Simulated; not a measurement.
Consider the substitution at a C–C bond: `CCC(C)C` + `[CH3][Zn][TeH]` → `[CH3][Zn][Te]C` + `CC(C)C`.

Isolated molecules relaxed with PBE0-D4/def2-TZVP; ΔE leaves out vibrations. CCSD(T)/CBS adds triple-zeta CCSD(T) − MP2 to the extrapolated MP2 energy (def2 sets, frozen cores). Functionals use def2-TZVPP. def2 core potentials past Kr. For Te outer-core shells are correlated without core-valence functions, which leaves a few kJ/mol of doubt a bond. Scalar relativity is left out up to krypton. Each species was taken in one conformer, which may not be the lowest.

`CCC(C)C`:

Z-matrix (Å, degrees):
```
C
C 1 1.519
H 1 1.094 2 111.0
H 1 1.092 2 112.0 3 120.3
H 1 1.092 2 111.1 3 -119.7
C 2 1.527 1 114.7 3 -56.1
H 2 1.098 1 109.7 3 -178.7
H 2 1.096 1 109.1 3 65.7
C 6 1.522 2 112.3 1 -62.6
C 6 1.522 2 110.4 1 173.6
H 6 1.099 2 107.5 1 56.0
H 9 1.092 6 112.2 2 60.5
H 9 1.095 6 110.5 2 -59.9
H 9 1.093 6 111.0 2 -179.2
H 10 1.093 6 111.4 2 -177.8
H 10 1.095 6 110.6 2 62.5
H 10 1.093 6 111.4 2 -57.2
```

`[CH3][Zn][TeH]`:

```xyz
7

C     1.199    0.043   -0.714
Zn   -0.389   -0.332    0.341
Te   -2.425   -0.817    1.695
H     1.214   -0.571   -1.617
H     1.215    1.094   -1.011
H     2.101   -0.166   -0.136
H    -2.914    0.749    1.443
```

`[CH3][Zn][Te]C`:

Cartesian coordinates in Å:
```
C -1.229 2.230 -0.504
Zn -0.775 0.588 0.435
Te -0.201 -1.513 1.641
C 1.351 -2.149 0.278
H -0.430 2.967 -0.402
H -1.388 2.034 -1.566
H -2.147 2.659 -0.094
H 1.726 -3.092 0.672
H 0.939 -2.307 -0.715
H 2.154 -1.418 0.254
```

`CC(C)C`:

Z-matrix (Å, degrees):
```
C
C 1 1.522
H 1 1.093 2 111.4
H 1 1.093 2 111.4 3 120.6
H 1 1.095 2 110.6 3 -119.7
C 2 1.522 1 111.0 3 -178.3
C 2 1.522 1 111.0 3 57.8
H 2 1.098 1 107.9 3 -60.2
H 6 1.093 2 111.4 1 178.4
H 6 1.095 2 110.6 1 -61.9
H 6 1.093 2 111.4 1 57.8
H 7 1.093 2 111.4 1 -178.3
H 7 1.095 2 110.6 1 62.0
H 7 1.093 2 111.4 1 -57.7
```

CCSD(T)/CBS gives +0.4 kcal/mol.

(1) Another level gave -0.6 kcal/mol. Which?
A. LDA (SPW92)/def2-TZVPP
B. PBE-QIDH/def2-TZVPP
C. SCS-MP2/def2-TZVPP
D. BLYP-D4/def2-TZVPP

Largest T1 diagnostic among the species: 0.013.

Results:

(1) D. BLYP-D4 -0.6, PBE-QIDH 1.5, SCS-MP2/def2-TZVPP 0.5, LDA (SPW92) 3.6 kcal/mol.

Leaving LDA and LC-ωPBE aside and taking each functional with its dispersion term where it has one, the values, not all of them listed here, spread over 2.6 kcal/mol, from BLYP-D4 to B97M-V. LDA lies +3.4 kcal/mol from PBE without D4. From BLYP to BHLYP (50 % exact exchange), in def2-TZVPP and without D4, ΔE moves by +2.5 kcal/mol. At CCSD(T), def2-SVP lies +4.8 kcal/mol from the extrapolated value and def2-TZVPP +1.0 kcal/mol.

CCSD(T)/CBS has its own doubt, a few kJ/mol and more with outer-core shells, so smaller differences from it don't rank the levels.

Wall-clock times of runs on species here (7 to 17 atoms): BLYP-D4/def2-TZVPP single point (4 runs), 1.3 to 22 s each on 2 to 4 threads, plus one NVIDIA H100 GPU for one of the runs; LC-wPBE/def2-TZVPP single point (4 runs), 1.4 to 16 s each on 2 to 4 threads, plus one NVIDIA H100 GPU for one of the runs; B97M-V/def2-TZVPP single point (4 runs), 3.7 to 17 s each on 2 to 4 threads, plus one NVIDIA H100 GPU for one of the runs; CCSD(T)/def2-SVP single point (2 runs), 2 to 23 s each on 2 to 4 threads, plus one NVIDIA H100 GPU for one of the runs; CCSD(T)/def2-TZVPP single point (2 runs), 34 to 37 s each on 2 to 4 threads, plus one NVIDIA H100 GPU for one of the runs; PBE0-D4/def2-TZVP vibrational analysis (3 runs), 60 s to 2.1 min each on 4 threads. They ran on various AMD EPYC, Arm Neoverse and Intel Xeon processors. The hosts and some GPUs were shared with other jobs. The program was a development build.
